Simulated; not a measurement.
Structure: an ordered 4-atom cell of Ga2AsP on the wurtzite lattice (P3m1), at its r2SCAN minimum. The symmetry is P3m1 (No. 156, trigonal); conventional cell a = 3.918 Å, c = 6.459 Å, 21.47 Å³ an atom. P is surrounded by 4 Ga at 2.37–2.39 Å; As is surrounded by 4 Ga at 2.42–2.46 Å; Ga is surrounded by 1 P at 2.37 Å and 3 As at 2.42 Å; Ga is surrounded by 3 P at 2.39 Å and 1 As at 2.46 Å.

4 runs of a plane-wave code on this cell differ in the functional (and in the settings that go with it). Levels are in eV from each run's valence top; v1 is the last filled band, c1 the first empty one.

Run A, mean stress +0.4 GPa (compression positive):
```
point     v2     v1    c1    c2
    Γ   0.00   0.00  2.30  2.61
    M  -2.78  -1.40  2.62  4.02
    K  -3.45  -3.25  3.39  6.37
```

Run B, mean stress 0.0 GPa (compression positive):
```
point     v2     v1    c1    c2
    Γ   0.00   0.00  1.28  1.59
    M  -2.60  -1.31  1.59  2.92
    K  -3.22  -3.01  2.37  5.02
```

Run C, mean stress +0.6 GPa (compression positive):
```
point     v2     v1    c1    c2
    Γ   0.00   0.00  1.66  2.00
    M  -2.72  -1.37  1.97  3.36
    K  -3.38  -3.18  2.74  5.66
```

Run D, mean stress +2.6 GPa (compression positive):
```
point     v2     v1    c1    c2
    Γ   0.00   0.00  0.89  1.09
    M  -2.53  -1.26  1.32  2.52
    K  -3.13  -2.92  2.14  4.58
```

Question: Match the runs to PBE, r2SCAN, HSE06, PBE0.

Answer: A is PBE0, B is r2SCAN, C is HSE06, D is PBE. In order of the gap: PBE 0.89, r2SCAN 1.28, HSE06 1.66, PBE0 2.30 eV. The stress vanishes for r2SCAN, which relaxed the cell.

(Calculated; spin-unpolarised; the phase may be known or hypothetical.)

Spin-orbit coupling is left out.

The program warns that its thresholds are loose for a hybrid's stress.

The meshes of the hybrids are coarse, so their gaps aren't converged to the digits shown.

Wall-clock times with 4 atoms in the input: PBE band structure, 27 s; r2SCAN single point, 41 s; r2SCAN relaxation, 56 s; PBE relaxation, 96 s; HSE06 single point, 5.3 min; PBE0 single point, 5.6 min. They ran on 2 threads of Arm Neoverse N1. Launch command: `dft run input.yaml --threads 2 --pin off --max-ram 2211MiB --backend cpu --events-out ev --progress --plain --runs-dir out`. This isn't a like-for-like benchmark. The hosts were shared, and the program was a development build.
